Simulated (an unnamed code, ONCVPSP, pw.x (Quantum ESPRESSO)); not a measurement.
pw.x on fcc Ru: one setting changed

Potential: optimised norm-conserving Vanderbilt (ONCV), ONCVPSP 4.0.1.1 (patched build), LDA (Perdew-Wang 92); core [Ar] 3d10, reference 4s2 4p6 4d7.5 5s0.5; waves: 4s+5s: rc 1.80 bohr, ncon 4, nbas 7, qcut 8.7 1/bohr, 2 projectors; 4p: rc 1.60 bohr, ncon 4, nbas 7, qcut 9.1 1/bohr, 3 projectors, debl 3.3 Ha; 4d: rc 1.65 bohr, ncon 4, nbas 8, qcut 9.1 1/bohr, 1 projector; local part: polynomial inside 1.25 bohr (lpopt 5, dvloc0 0 Ha); core correction: Teter function, fcfact 4.5, rcfact 1.

The reference run (k-mesh 15³, cutoffs 75/300 Ry, Fermi–Dirac 0.01 Ry, mixing_beta 0.4, conv_thr 1e-9, no spin) gives 1.53 GPa at 13.127 Å³/atom, where all-electron LAPW gives 0.99 GPa. This run, with its own iteration cap, changes conv_thr to 1e-18, a wrong or extreme entry chosen on purpose.

```
&control
  calculation='scf', prefix='x', pseudo_dir='./', outdir='./tmp', tstress=.true., disk_io='none'
/
&system
  ibrav=0, nat=1, ntyp=1, ecutwfc=75, ecutrho=300, nbnd=16,
  occupations='smearing', smearing='fd', degauss=0.01
/
&electrons
  conv_thr=1e-18, mixing_beta=0.4, electron_maxstep=70
/
ATOMIC_SPECIES
Ru 1.0 Ru.UPF
CELL_PARAMETERS angstrom
  0.00000000 1.87231319 1.87231319
  1.87231319 0.00000000 1.87231319
  1.87231319 1.87231319 0.00000000
ATOMIC_POSITIONS crystal
Ru 0.0000 0.0000 0.0000
K_POINTS automatic
15 15 15 0 0 0
```

```bash
pw.x < Ru.scf.in > Ru.scf.out
```

Task: How does the run end?

Result: It converges in 17 iterations; the free energy moves by +0.0 meV/atom and the pressure by +0.02 GPa. The result is that of the reference run.

```
Message from routine setup:
     using ibrav=0 with symmetry is DISCOURAGED, use correct ibrav instead
     lattice parameter (alat)  =       5.0037  a.u.
     unit-cell volume          =      88.5854 (a.u.)^3
     number of electrons       =        16.00
     number of Kohn-Sham states=           16
     kinetic-energy cutoff     =      75.0000  Ry
     charge density cutoff     =     300.0000  Ry
     scf convergence threshold =      1.0E-18
     Exchange-correlation= SLA  PW   NOGX NOGC
     number of k points=   120  Fermi-Dirac smearing, width (Ry)=  0.0100
     iteration #  1     ecut=    75.00 Ry     beta= 0.40
     total energy              =    -194.26818278 Ry
     estimated scf accuracy    <       0.19434499 Ry
     iteration #  2     ecut=    75.00 Ry     beta= 0.40
     total energy              =    -194.29458499 Ry
     estimated scf accuracy    <       0.00667002 Ry
     iteration #  3     ecut=    75.00 Ry     beta= 0.40
     total energy              =    -194.29476308 Ry
     estimated scf accuracy    <       0.00115860 Ry
     [... 11 iterations left out ...]
     iteration # 15     ecut=    75.00 Ry     beta= 0.40
     total energy              =    -194.29485724 Ry
     estimated scf accuracy    <          8.0E-18 Ry
     iteration # 16     ecut=    75.00 Ry     beta= 0.40
     total energy              =    -194.29485724 Ry
     estimated scf accuracy    <          1.8E-18 Ry
     iteration # 17     ecut=    75.00 Ry     beta= 0.40
     the Fermi energy is    24.2048 ev
!    total energy              =    -194.29485724 Ry
     estimated scf accuracy    <          4.4E-19 Ry
     smearing contrib. (-TS)   =      -0.00429729 Ry
     The total energy is F=E-TS. E is the sum of the following terms:
     one-electron contribution =     -32.11634056 Ry
     hartree contribution      =      28.03102572 Ry
     xc contribution           =     -24.33866851 Ry
     ewald contribution        =    -165.86657661 Ry
     convergence has been achieved in  17 iterations
          total   stress  (Ry/bohr**3)                   (kbar)     P=       15.45
     Message from routine punch:
     Nothing written, as per user request (disk_io='none')
```

The run took about 72 s on one core of a shared host (Neoverse-N1, 64 threads, 124 GiB, load 52).

Quantum ESPRESSO was version 7.5.
